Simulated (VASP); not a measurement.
Input of a VASP 6.6.1 run:

POSCAR

```
InGaAs2                                 
1.0
    0.0000000000     -2.9132511144     -2.9132511145
   -2.9132511144      0.0000000000     -2.9132511145
    2.9133172200      2.9133172200     -5.8265683248
  In              Ga              As            
     1     1     2
Direct
     0.4993096616123056    0.4993096616123056    0.5020710151631091
     0.0002526207490410    0.0002526207490410    0.9992421377528532
     0.8802331391894807    0.8802331391894807    0.3593005824318350
     0.3702045784491728    0.3702045784491728    0.8893862646522025
```

File INCAR.step1:

```
PREC = Accurate
ENCUT = 300
EDIFF = 1E-6
ISMEAR = 0
SIGMA = 0.02
LREAL = F
LASPH = T
NELM = 80
ALGO = Normal
ISIF = 2
LWAVE = F
LCHARG = T
```

Contents of KPOINTS.step1:

```
Automatic mesh
0
Gamma
  5 5 5
```

Contents of INCAR.step2:

```
PREC = Accurate
ENCUT = 300
EDIFF = 1E-6
ISMEAR = 0
SIGMA = 0.05
LREAL = F
LASPH = T
NELM = 80
ALGO = Normal
ISIF = 2
LWAVE = F
LCHARG = F
ICHARG = 11
```

The input KPOINTS.step2:

```
path GLB1,BZGX,QFP1Z,LP
10
line-mode
reciprocal
 0.0000000000  0.0000000000  0.0000000000  G
 0.0000000000 -0.5000000000  0.0000000000  L

 0.0000000000 -0.5000000000  0.0000000000  L
 0.3750000001 -0.3125000000  0.1875000000  B1

 0.3125000000 -0.3125000000  0.5000000000  B
 0.0000000000  0.0000000000  0.5000000000  Z

 0.0000000000  0.0000000000  0.5000000000  Z
 0.0000000000  0.0000000000  0.0000000000  G

 0.0000000000  0.0000000000  0.0000000000  G
 0.3437500000 -0.3437500000  0.0000000000  X

 0.3437500000 -0.3125000000  0.3437500000  Q
 0.5000000000  0.0000000000  0.5000000000  F

 0.5000000000  0.0000000000  0.5000000000  F
 0.4687499999  0.0000000000  0.6562500000  P1

 0.4687499999  0.0000000000  0.6562500000  P1
 0.0000000000  0.0000000000  0.5000000000  Z

 0.0000000000 -0.5000000000  0.0000000000  L
 0.0000000000 -0.4687499999  0.3437500000  P
```

Potentials or basis: VASP PAW LDA potentials, release 64 (In_d, Ga_d, As).

Command:

```bash
$ cat potpaw_LDA.64/In_d/POTCAR potpaw_LDA.64/Ga_d/POTCAR potpaw_LDA.64/As/POTCAR > POTCAR
$ cp INCAR.step1 INCAR
$ cp KPOINTS.step1 KPOINTS
$ mpirun -np 1 vasp_std > vasp.out
$ cp INCAR.step2 INCAR
$ cp KPOINTS.step2 KPOINTS
$ mpirun -np 1 vasp_std > vasp.out
```

Task: Predict the band gap along the path.

Result: None (metal or under the smearing width).

Levels at the corners of the path, in eV from the Fermi level:
| point | band 16 | band 17 | band 18 | band 19 | band 20 | band 21 |
| --- | --- | --- | --- | --- | --- | --- |
| Γ | -0.42 | -0.09 | 0.00 | 0.00 | 0.97 | 3.58 |
| L | -3.12 | -2.29 | -1.75 | 1.61 | 2.47 | 4.21 |
| L | -3.12 | -2.29 | -1.75 | 1.61 | 2.47 | 4.21 |
| B1 | -3.49 | -2.22 | -2.01 | 2.24 | 2.36 | 4.65 |
| B | -3.49 | -2.22 | -2.01 | 2.24 | 2.36 | 4.65 |
| Z | -1.04 | -0.44 | -0.44 | 0.52 | 1.74 | 4.11 |
| Z | -1.04 | -0.44 | -0.44 | 0.52 | 1.74 | 4.11 |
| Γ | -0.42 | -0.09 | 0.00 | 0.00 | 0.97 | 3.58 |
| Γ | -0.42 | -0.09 | 0.00 | 0.00 | 0.97 | 3.58 |
| X | -3.42 | -2.34 | -1.99 | 2.00 | 3.21 | 3.94 |
| Q | -3.42 | -2.34 | -1.99 | 2.00 | 3.21 | 3.94 |
| F | -2.65 | -1.19 | -1.10 | 0.68 | 1.28 | 1.68 |
| F | -2.65 | -1.19 | -1.10 | 0.68 | 1.28 | 1.68 |
| P1 | -2.61 | -1.90 | -1.23 | 1.15 | 1.61 | 2.00 |
| P1 | -2.61 | -1.90 | -1.23 | 1.15 | 1.61 | 2.00 |
| Z | -1.04 | -0.44 | -0.44 | 0.52 | 1.74 | 4.11 |
| L | -3.12 | -2.29 | -1.75 | 1.61 | 2.47 | 4.21 |
| P | -2.61 | -1.90 | -1.23 | 1.15 | 1.61 | 2.00 |

Caveat: the log is that of the step along the path at fixed density, whose energy, stress, charges and moments have no meaning; spin-orbit coupling is left out, which moves the levels of the heavy elements.

Cost: the LDA band structure behind this (4 atoms in its input) took 41 s on one MPI rank of Intel Xeon Platinum 8488C (Sapphire Rapids). The host was shared with other jobs.
